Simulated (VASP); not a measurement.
TaS2: single point with PBEsol+D4

The system is TaS2, a slab with vacuum.

```
S Ta
1.0
     3.23560    0.00000    0.00000
    -1.61780    2.80211    0.00000
     0.00000    0.00000   24.52000
S Ta
2 1
Direct
  0.66667 0.33333 0.31577
  0.66667 0.33333 0.44433
  0.33333 0.66667 0.38036
```

The cell was built by a generator and needn't be a form met in nature.

```yaml
Program: VASP 6.6.1
Task: single point
Functional: PBEsol
Dispersion: D4
Potentials_or_basis: VASP PAW PBE potentials, release 64 (S, Ta_pv)
Cutoff: 520 eV
k_mesh: 12 × 12 × 1
Occupations: gaussian, width 0.04 eV
Spin: no spin polarisation
```

```
Largest force              : 0.192 eV/Å
Band gap on the k mesh     : none (metal or under the smearing width)
Dispersion energy per atom : -0.127 eV
```

Forces on the atoms (eV/Å):
```
S    0.000  0.000  0.089
S    0.000  0.000  0.103
Ta   0.000  0.000 -0.192
```

Levels at points of the mesh, in eV from the Fermi level:
| k point | band 9 | band 10 | band 11 | band 12 | band 13 | band 14 |
| --- | --- | --- | --- | --- | --- | --- |
| (0.00, 0.00, 0.00) | -1.69 | -0.99 | -0.99 | 0.88 | 3.59 | 3.59 |
| (0.50, 0.00, 0.00) | -2.79 | -1.65 | -0.93 | -0.26 | 4.16 | 4.45 |

Run time: 120 s on 1 thread of Intel(R) Xeon(R) Platinum 8375C CPU @ 2.90GHz (Ice Lake), on a shared host, peak memory 0.35 GiB.

Caveat: the PAW data sets were made with another functional, which shifts forces and pressure a little. Spin-orbit coupling is left out, which matters for the levels of Ta.
